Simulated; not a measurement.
All numbers below come from DFT PBE, scalar-relativistic, plane waves, PAW. The screen uses 420 eV, coarse Γ-centred meshes (up to 0.6 Å⁻¹ on the start cell), Gaussian smearing of 0.2 eV, tolerances of 0.08 eV/Å and 0.8 GPa and 16 steps at most, with the symmetry of each start kept. No spin polarisation. Energies are free energies per atom, good to about 0.1 eV/atom between metallic cells, end volumes are rough, and groups of ends are read at 0.1 Å.

Two unrelaxed guesses for Hf2Cl5:

A.

Space group Pmmn:1 (No. 59). a = 4.450 Å, b = 14.300 Å, c = 5.480 Å, α = 90.00°, β = 90.00°, γ = 90.00°
```tsv
atom	site	symmetry	x	y	z
Hf	4e	m..	0.0000	0.8512	0.1083
Cl	4e	m..	0.0000	0.8543	0.4690
Cl	2a	mm2	0.0000	0.0000	0.9990
Cl	4e	m..	0.5000	0.1811	0.0030
```

B.

Space group P3m1 (No. 156). a = 4.935 Å, b = 4.935 Å, c = 10.060 Å, α = 90.00°, β = 90.00°, γ = 120.00°
```
atom  site  symmetry       x       y       z
  Hf    1a       3m. 0.0000  0.0000  0.6150
  Hf    1a       3m. 0.0000  0.0000  0.8615
  Cl    1b       3m. 0.3333  0.6667  0.5243
  Cl    1c       3m. 0.6667  0.3333  0.5926
  Cl    1a       3m. 0.0000  0.0000  0.1197
  Cl    1c       3m. 0.6667  0.3333  0.8774
  Cl    1b       3m. 0.3333  0.6667  0.8010
```

**Question.** Compare their energies before and after the relaxation.

**Answer.** As given, B is lower by 0.20 eV/atom. Relaxed, A is lower by 0.31 eV/atom, so the order turns round. A goes from Pmmn at 24.9 Å³/atom to Cmmm at 26.2 Å³/atom and gains 1.01 eV/atom. B goes from P3m1 at 30.3 Å³/atom to P-3m1 at 22.2 Å³/atom and gains 0.50 eV/atom. The closest pair in A goes from Hf–Cl at 1.98 Å to Hf–Cl at 2.48 Å. The closest pair in B goes from Hf–Hf at 2.48 Å to Hf–Cl at 2.61 Å. At the end: counting Cl atoms around Hf (those within 1.25 times the shortest such distance or 1.15 times the sum of covalent radii, 1.27 where that leaves under three), A has Hf 6 and B has Hf 7.

Spin–orbit coupling, which can matter for Hf, is left out.

Cost: of two of the runs behind this (PBE cell relaxation; inputs of 7 to 14 atoms), the shorter needed 2.1 min of wall time and the longer 6.3 min, on one thread of Arm Neoverse V2. Launch command: `dft run input.yaml --threads 1 --pin off --max-ram 2560MiB --backend cpu --events-out ev --progress --plain --runs-dir out`. The hosts were shared with other jobs. The program was a development build.
